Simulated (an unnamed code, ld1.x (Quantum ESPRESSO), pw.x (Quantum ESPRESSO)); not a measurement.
caesium (Cs): does the TM potential hold in the solid?

Cs (Z = 55), norm-conserving Troullier–Martins (Kleinman–Bylander form), made with ld1.x (Quantum ESPRESSO) 7.5 (PBE, scalar-relativistic). Core [Xe], reference 5d0 6s1 6p0. Waves: 6s (bound): rc 4.20 bohr; 6p (bound, empty): rc 3.85 bohr; 5d (bound, empty): rc 4.20 bohr. Local part: all-electron potential smoothed inside 3.80 bohr (lloc = -1). Core correction: a·sin(br)/r model core inside 3.60 bohr.

Atomic tests: cutoffs needed: 6 Ry and 6 Ry (the cutoffs (Ry, on a coarse ladder) from which the occupation-weighted sum of valence levels, in a spherical-Bessel basis at the reference potential, stays within 10 and 1 mRy of its value at 400 Ry); ghost test: no extra level below or beside the all-electron valence levels (s, p, d, f tested) (spherical-Bessel basis up to 400 Ry, 20 bohr box); largest excitation error: +5.3 meV (all-electron minus pseudo) for 5d0 6s0 6p1, out of 4 test configurations.

Crystal test: sc Cs in pw.x 7.5, no spin, 8³ k-points, Fermi–Dirac smearing 0.01 Ry, cutoffs 50/200 Ry. The lattice is a test structure that the element need not adopt, and mesh and smearing are coarse.

pw.x input:

```
&control
  calculation='scf', prefix='x', pseudo_dir='./', outdir='./tmp', tstress=.true., disk_io='none'
/
&system
  ibrav=0, nat=1, ntyp=1, ecutwfc=50, ecutrho=200, nbnd=7,
  occupations='smearing', smearing='fd', degauss=0.01
/
&electrons
  conv_thr=1e-09, mixing_beta=0.4, electron_maxstep=70
/
ATOMIC_SPECIES
Cs 1.0 Cs.UPF
CELL_PARAMETERS angstrom
  5.03402132 0.00000000 0.00000000
  0.00000000 5.03402132 0.00000000
  0.00000000 0.00000000 5.03402132
ATOMIC_POSITIONS crystal
Cs 0.0000 0.0000 0.0000
K_POINTS automatic
8 8 8 0 0 0
```

```bash
pw.x < Cs.scf.in > Cs.scf.out
```

Question: How does the run end?

Answer: It converges; the pressure is -0.06 GPa against -0.00 GPa from all-electron LAPW. This is a poor potential for the solid. The logarithmic derivative shows an extra or strongly shifted pseudo pole above the reference energy (s near 0.00 Ry). The log shows:

```
     number of k points=    35  Fermi-Dirac smearing, width (Ry)=  0.0100
     iteration #  1     ecut=    50.00 Ry     beta= 0.40
     total energy              =      -1.06306082 Ry
     estimated scf accuracy    <       0.00078140 Ry
     iteration #  2     ecut=    50.00 Ry     beta= 0.40
     total energy              =      -1.06310152 Ry
     estimated scf accuracy    <       0.00029002 Ry
     iteration #  3     ecut=    50.00 Ry     beta= 0.40
     total energy              =      -1.06312225 Ry
     estimated scf accuracy    <       0.00000006 Ry
     iteration #  4     ecut=    50.00 Ry     beta= 0.40
     c_bands:  1 eigenvalues not converged
     c_bands:  1 eigenvalues not converged
     c_bands:  1 eigenvalues not converged
     c_bands:  1 eigenvalues not converged
     [... 1 repeated lines left out ...]
     total energy              =      -1.06312567 Ry
     estimated scf accuracy    <       0.00000004 Ry
     iteration #  5     ecut=    50.00 Ry     beta= 0.40
     [... 1 repeated lines left out ...]
     total energy              =      -1.06312568 Ry
     estimated scf accuracy    <          7.5E-09 Ry
     iteration #  6     ecut=    50.00 Ry     beta= 0.40
     total energy              =      -1.06312569 Ry
     estimated scf accuracy    <          1.5E-09 Ry
     iteration #  7     ecut=    50.00 Ry     beta= 0.40
     the Fermi energy is    -0.6224 ev
!    total energy              =      -1.06312569 Ry
     estimated scf accuracy    <          5.4E-12 Ry
     smearing contrib. (-TS)   =      -0.00524866 Ry
     The total energy is F=E-TS. E is the sum of the following terms:
     one-electron contribution =       0.22739772 Ry
     hartree contribution      =       0.00114142 Ry
     xc contribution           =      -0.98815895 Ry
     ewald contribution        =      -0.29825722 Ry
     convergence has been achieved in   7 iterations
          total   stress  (Ry/bohr**3)                   (kbar)     P=       -0.58
     Message from routine punch:
     Nothing written, as per user request (disk_io='none')
```

One of the runs behind this needed 1.4 s of wall time on one thread of Arm Neoverse V2. The machine was shared with other jobs.
